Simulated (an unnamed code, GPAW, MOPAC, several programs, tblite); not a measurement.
# GeClI (Janus 1T monolayer) from semi-empirical methods to plane-wave DFT

GeClI (Janus 1T monolayer), relaxed with r2SCAN in the unnamed code, was computed with several methods. In-plane lattice: a = 4.106 Å, b = 4.106 Å, γ = 120.0°; thickness between the outer nuclei 3.16 Å. Ge is surrounded by 3 Cl at 2.72 Å and 3 I at 2.99 Å; Cl is surrounded by 3 Ge at 2.72 Å; I is surrounded by 3 Ge at 2.99 Å. The cell comes from a prototype generator: it can be a known phase or a hypothetical one. Spin polarisation is off.

```
CELL_PARAMETERS angstrom
4.10605 0.00000 0.00000
-2.05302 3.55594 0.00000
0.00000 0.00000 29.53926
ATOMIC_POSITIONS crystal
Ge 0.00000 0.00000 0.31020
Cl 0.33333 0.66667 0.35539
I 0.66667 0.33333 0.24844
```
The sheet repeats along a and b alone.

Gaps and times are for a single point on this cell. Times are rough, from shared hosts (Arm Neoverse V1), and each method has its own mesh and cell size. PM6 (MOPAC), PM7 (MOPAC), GFN1-xTB (tblite), GFN2-xTB (tblite) treat a cluster of cells at its zone centre, which samples few k points: where these miss a band edge, the gap comes out too large for that reason alone. Gaps from k meshes are read at a limited set of points (mesh, symmetry points, PBE's band edges), so each method's own least gap may be somewhat smaller. xTB and the PM methods were fitted mostly to molecules, and can miss a solid's gap by electronvolts. Minimal bases can be far off for gaps. GLLB-SC's gap includes the derivative discontinuity. d marks a direct gap, i an indirect one (no mark: not told apart).

| method | kind | gap (eV) | atoms computed | processor time |
| --- | --- | --- | --- | --- |
| GFN1-xTB (tblite) | tight binding | 2.61 | 27 | – |
| GFN2-xTB (tblite) | tight binding | 4.26 | 27 | – |
| PM7 (MOPAC) | semi-empirical | 7.90 | 27 | – |
| PM6 (MOPAC) | semi-empirical | 6.38 | 27 | – |
| PBE/single zeta (GPAW) | small basis | 2.45 i | 3 | – |
| light PBE (260 eV and a coarse mesh) | light plane-wave | 2.56 i | 3 | 6 s |
| PBE | semilocal | 2.56 i | 3 | 26 s |
| GLLB-SC (GPAW) | model potential | 4.12 | 3 | – |
| r2SCAN | semilocal | 2.88 i | 3 | 69 s |

Against r2SCAN (2.88 eV) and with closed or daggered gaps left aside, the nearest gap at the points sampled is that of GFN1-xTB (tblite) (-0.27 eV) and the farthest that of PM7 (MOPAC) (+5.02 eV). r2SCAN is only a yardstick of convenience: semilocal gaps usually lie below measured ones, which GLLB-SC and hybrids aim to mend.

Spin-orbit coupling is left out, which matters wherever the heavy atoms make up the band edges.
